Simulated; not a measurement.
This is a single-point calculation with a plane-wave code on AlGa3N4, ordered on the zincblende lattice (Amm2) with 8 atoms a cell; the level of theory is HSE06. The geometry is the r2SCAN minimum.

Input file:
```yaml
crystal:
  lattice:
    - [3.1586992482, 0.0, 0.0]
    - [0.0, 3.1587463509, 4.463497518]
    - [0.0, -3.1587463509, 4.463497518]
  atoms:
    - { symbol: Al, position: [0.0, 0.0003437229, 0.0003437229] }
    - { symbol: Ga, position: [0.5, 0.0004588545, 0.4996045584] }
    - { symbol: Ga, position: [0.5, 0.4996045584, 0.0004588545] }
    - { symbol: Ga, position: [0.0, 0.4996543418, 0.4996543418] }
    - { symbol: "N", position: [0.5, 0.1197159701, 0.1197159701] }
    - { symbol: "N", position: [0.0, 0.1224425998, 0.6328881141] }
    - { symbol: "N", position: [0.0, 0.6328881141, 0.1224425998] }
    - { symbol: "N", position: [0.5, 0.6248918383, 0.6248918383] }
kpoints:
  mp_grid: { grid: [4, 4, 4] }
  band_path:
    path:
      - [0.0, 0.0, 0.0]
      - [0.0, 0.5, 0.5]
      - [0.0, 0.6247957936, 0.3752042064]
      - [0.0, 0.3752042064, -0.3752042064]
      - [0.5, 0.0, 0.0]
      - [0.5, 0.3752042064, -0.3752042064]
      - [0.5, 0.6247957936, 0.3752042064]
      - [0.5, 0.5, 0.5]
      - [0.0, 0.5, 0.0]
    npoints: 1
hamiltonian:
  xc: hse06
scf:
  occupations: { method: fixed }
  n_extra_bands: 6
output:
  forces: true
  stress: true
  eigenvalues: true
  write_density: true
  write_potential: true
  elf: true
  volumetric_format: npy
```

It took 57 s on 1 × NVIDIA H100 80GB HBM3 with 2 threads of AMD EPYC 7R13 Processor (Zen 3), with other jobs on the host; peak host memory 2.5 GiB.

The log, with set-up remarks and timings taken out:
```
scf.n_extra_bands = 6 over 31 filled bands (N_el = 62.0): the run solves 37 bands
Pseudopotential: Al, paw, valence charge 3, recommended cutoff 420 eV (normal)
Pseudopotential: Ga, paw, valence charge 13, recommended cutoff 420 eV (normal)
Pseudopotential: N, paw, valence charge 5, recommended cutoff 420 eV (normal)
Functional definition: HSE06
Crystal: 8 atoms, lattice volume = 89.069 Å³
Basis set: ecut = 420 eV, 1723 PW (Γ)
Symmetry: 4 space group operations
Space group: Amm2 (ITA 38)
k-points: 21 of 64 (time reversal used)
[warm-up without exact exchange]
SCF 1 stopped early in 3 iterations: F = -13427.826455 eV  dr2 = 1.18e-4
[exact exchange on]
Exchange kernel: α = 0.2500, screened, ω = 0.2079 Å⁻¹, Wigner–Seitz truncation, v(0) = 1028.3140 eV·Å³, q-mesh 4×4×4
preconditioner: auto → none  [insulator: Δε(μ)=3.484 eV  ℏωp=31.0 eV]
SCF 2 stopped early in 7 iterations: F = -13429.783818 eV  dr2 = 1.37e-6
hybrid outer 1: dexx = +3.049e-2 eV, tail = 9.07e-5 eV
SCF 3 converged in 5 iterations: F = -13429.782877 eV  dr2 = 3.14e-9
hybrid outer 2: dexx = +1.946e-6 eV, tail = 5.00e-8 eV, Δε = 3.01e-3 eV, ΔF = 2.60e-3 eV/Å
hybrid SCF converged: 2 outer / 12 inner (+3 warm-up)
Free energy (F): -13429.782877 eV
Fermi energy:    8.305744 eV
--- Forces (eV/Å), atoms counted from 1 ---
  atom   1  Al      0.00000      0.00000    -0.02878
  atom   2  Ga      0.00000    -0.04026      0.00051
  atom   3  Ga      0.00000      0.04026      0.00051
  atom   4  Ga      0.00000      0.00000      0.02549
  atom   5  N       0.00000      0.00000      0.02417
  atom   6  N       0.00000      0.02003    -0.01071
  atom   7  N       0.00000    -0.02003    -0.01071
  atom   8  N       0.00000      0.00000    -0.00043
--- Stress (GPa, compression-positive) ---
        0.077064       0.000000       0.000000
        0.000000      -0.232646       0.000000
        0.000000       0.000000      -0.333833
  P = ⅓ Tr σ = -0.1631 GPa (-1.631 kbar)
```

Levels at the listed points, from bands.tsv (eV from the Fermi energy, bands near the gap, counted from 0):
```tsv
# k_distance	band_26	band_27	band_28	band_29	band_30	band_31	band_32	band_33	band_34
# fermi_ev = 8.305744
# [0, 0, 0] at k_distance = 0.000000
# [0, 0.5, 0.5] at k_distance = 0.703841
# [0, 0.6247957936, 0.3752042064] at k_distance = 0.952077
# [0, 0.3752042064, -0.3752042064] at k_distance = 1.814338
# [0.5, 0, 0] at k_distance = 3.057805
# [0.5, 0.3752042064, -0.3752042064] at k_distance = 3.804138
# [0.5, 0.6247957936, 0.3752042064] at k_distance = 4.666399
# [0.5, 0.5, 0.5] at k_distance = 4.914635
# [0, 0.5, 0] at k_distance = 6.080970
# levels_relative_to = fermi_ev
0.000	-0.932	-0.855	-0.044	-0.036	0.000	3.521	4.496	6.393	6.912
0.704	-1.688	-1.392	-1.379	-1.066	-0.945	6.167	6.291	8.455	8.569
0.952	-1.609	-1.512	-1.404	-1.317	-0.515	6.539	6.640	7.190	7.629
1.814	-1.609	-1.512	-1.404	-1.317	-0.515	6.539	6.640	7.190	7.629
3.058	-3.697	-3.359	-3.350	-1.164	-0.930	7.443	7.449	8.475	8.624
3.804	-2.753	-1.786	-1.631	-1.210	-1.104	4.955	4.975	7.117	7.496
4.666	-2.753	-1.786	-1.631	-1.210	-1.104	4.955	4.975	7.117	7.496
4.915	-2.718	-1.124	-1.038	-0.907	-0.853	4.415	4.445	6.383	6.820
6.081	-1.887	-0.781	-0.722	-0.360	-0.342	5.856	6.051	6.869	6.901
```
In order the rows are Γ, Y, C₀, Σ₀, Z, A₀, E₀, T, S.

Planar averages along the third cell vector, from rho_z.tsv and v_z.tsv (valence density with its augmentation; electrostatic potential energy of an electron, of which only differences have a meaning):
```csv
z (Å),ρ (e/Å³),v_es (eV)
0.00,1.287,3.01
0.27,1.056,0.12
0.41,0.896,-1.09
0.68,0.749,-0.62
0.96,0.576,4.07
1.09,0.463,6.86
1.37,0.271,10.75
1.64,0.181,10.86
1.91,0.184,8.37
2.05,0.235,6.75
2.32,0.659,4.32
2.60,1.865,3.04
2.73,2.218,2.34
3.01,1.505,-0.14
3.28,0.898,-1.55
3.42,0.795,-0.81
3.69,0.616,3.66
3.96,0.392,8.82
4.24,0.232,11.22
4.37,0.189,10.95
4.65,0.163,8.58
4.92,0.247,5.78
5.06,0.402,4.90
5.33,1.056,3.86
```

With HSE06 the gap is 3.52 eV and direct, at Γ. The mean stress, -0.2 GPa, is small, and the program warns that its thresholds are loose for a hybrid's stress. The largest force is 0.04 eV/Å.

The calculation is spin-unpolarised, and the structure need not be a phase that has been made.

The meshes of the hybrids are coarse, so their gaps aren't converged to the digits shown.
